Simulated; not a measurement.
## What strain does to GaSb (wurtzite)

GaSb (wurtzite), relaxed with r2SCAN. The symmetry is P6_3mc (No. 186, hexagonal); a = 4.324 Å, c = 7.120 Å in the conventional setting, 28.82 Å³ an atom. Around Ga lie 4 Sb at 2.65–2.66 Å; around Sb lie 4 Ga at 2.65–2.66 Å.

The axes x, y and z are those of this cell:
```
Ga Sb
1.0
     4.32364    0.00000    0.00000
    -2.16182    3.74438    0.00000
     0.00000    0.00000    7.11996
Ga Sb
2 2
Direct
  0.33333 0.66667 0.00045
  0.66667 0.33333 0.50045
  0.33333 0.66667 0.37455
  0.66667 0.33333 0.87455
```

Unstrained: The r2SCAN gap is direct at Γ: 0.407 eV. The HSE06 gap is direct at Γ: 0.702 eV. Meshes: r2SCAN 12×12×4, HSE06 6×6×4. Strains are changes of length per length. After each strain the atoms were relaxed again with r2SCAN within the symmetry that the strain leaves, so tilts or polar shifts that break it weren't tested; points keep the names that they have in the unstrained zone. No spin polarisation. The prototype was imposed, so other structures may be more stable.

Changes of the least gap in eV (an overlap counts as a negative gap):
```tsv
strain	volume change (%)	space group	r2SCAN	HSE06	energy rise, r2SCAN (meV/atom)
isotropic +1.0 % on every length	+3.0	P6_3mc	-0.215	-0.189	4.2
epitaxial +4.0 % in the xy plane, free normal strain -1.30 %	+6.8	P6_3mc	-0.407	-0.660	34.9
isotropic +1.5 % on every length	+4.6	P6_3mc	-0.319	-0.307	9.2
uniaxial +2.5 % along z	+2.5	P6_3mc	-0.268	-0.249	6.0
```

Isotropic +1.0 % on every length. HSE06: the gap goes from 0.702 to 0.513 eV (-0.189 eV); with r2SCAN the top three valence levels at Γ, grouped 2+1 from the top over 198 meV, become 2+1 over 189 meV. Stress change with r2SCAN, compression positive: xx -1.47, yy -1.47, zz -1.51 GPa. For HSE06, dE_g/d ln V = -6.4 eV over this step.

Epitaxial +4.0 % in the xy plane, free normal strain -1.30 %. r2SCAN: gap 0.41 before, 0 after (eV); it has closed. HSE06: the gap goes from 0.702 to 0.042 eV (-0.660 eV); so small a gap is at the limit of these settings. Stress change with r2SCAN, compression positive: xx -4.27, yy -4.27, zz +0.04 GPa.

Isotropic +1.5 % on every length. HSE06: the gap goes from 0.702 to 0.395 eV (-0.307 eV); with r2SCAN the top three valence levels at Γ, grouped 2+1 from the top over 198 meV, become 2+1 over 188 meV. Stress change with r2SCAN, compression positive: xx -2.11, yy -2.11, zz -2.17 GPa. For HSE06, dE_g/d ln V = -6.9 eV over this step.

Uniaxial +2.5 % along z, other directions held. HSE06: the gap goes from 0.702 to 0.453 eV (-0.249 eV); with r2SCAN the top three valence levels at Γ, grouped 2+1 from the top over 198 meV, become 2+1 over 381 meV. Stress change with r2SCAN, compression positive: xx -0.45, yy -0.45, zz -2.82 GPa.

Spin-orbit coupling is left out, which matters wherever the heavy atoms make up the band edges.

The meshes of the hybrids are coarse, so their gaps aren't converged to the digits shown.

The splittings at Γ are without spin-orbit coupling, which regroups them where it is of like size or larger.

Wall time of the runs with 4 atoms in the input: r2SCAN single point (5 runs), 13 to 17 s each; HSE06 single point (5 runs), 3.1 to 3.8 min each. They ran on 2 threads (processor not recorded). Launch command: `dft run input.yaml --threads 2 --pin off --max-ram 2211MiB --backend cpu --events-out ev --progress --plain --runs-dir out`. This isn't a like-for-like benchmark. The program was a development build.
